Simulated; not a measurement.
Method: DFT PBE, scalar-relativistic, plane waves, PAW. All cells share a 420 eV cutoff and Γ-centred k meshes spaced at most about 0.3 Å⁻¹ (about 0.25 or finer for metals, 2π included). No spin polarisation.

Each guess is relaxed in cell and atoms at zero pressure, on a coarse mesh first where it starts far from rest and then on a converged one. The steps can't lower the symmetry of the start, but it can rise. Energies are static (0 K, no zero-point motion).

Two unrelaxed guesses for Nb3B:

Guess 1.

```xyz
4
Lattice="3.8456 0.0000 0.0000 0.0000 3.8456 0.0000 0.0000 0.0000 3.8456" Properties=species:S:1:pos:R:3 pbc="T T T"
Nb    0.0000    1.9228    1.9228
Nb    1.9228    0.0000    1.9228
Nb    1.9228    1.9228    0.0000
B     0.0000    0.0000    0.0000
```

Guess 2.

```xyz
4
Lattice="-2.2511 2.2511 2.2511 2.2511 -2.2511 2.2511 2.2511 2.2511 -2.2511" Properties=species:S:1:pos:R:3 pbc="T T T"
Nb    2.2511    0.0000    0.0000
Nb    0.0000    2.2511    0.0000
Nb    0.0000    0.0000    2.2511
B     0.0000    0.0000    0.0000
```

Question: Where do they end, and which end is lower?

Answer: Guess 1 ends lower, by 0.75 eV/atom. Guess 1: Pm-3m at 14.2 Å³/atom → Pm-3m (Cu3Au (L1_2) type) at 15.1 Å³/atom; Guess 2: Im-3m at 11.4 Å³/atom → Im-3m at 16.9 Å³/atom. Counting Nb atoms around B (those within 1.25 times the shortest such distance or 1.15 times the sum of covalent radii), the end of guess 1 has B 12 and the end of guess 2 has B 6. End of guess 1. Conventional cell: a = 3.927 Å. Nb has 4 B at 2.78 Å and 8 Nb at 2.78 Å; around B lie 12 Nb at 2.78 Å. End of guess 2. Conventional cell: a = 5.129 Å. Around Nb lie 2 B at 2.56 Å and 4 Nb at 2.56 Å; around B lie 6 Nb at 2.56 Å.

Ends held by symmetry can be saddle points. Neither end is the lowest form computed: that has Nb and B ordered on bcc sites, space group P4/mmm (No. 123) and lies 84 meV/atom below the better end. Even the lowest of the cells shown lies +0.26 eV/atom against the elements. Some candidate types were left out of the draw beforehand, so a known form may be missing.
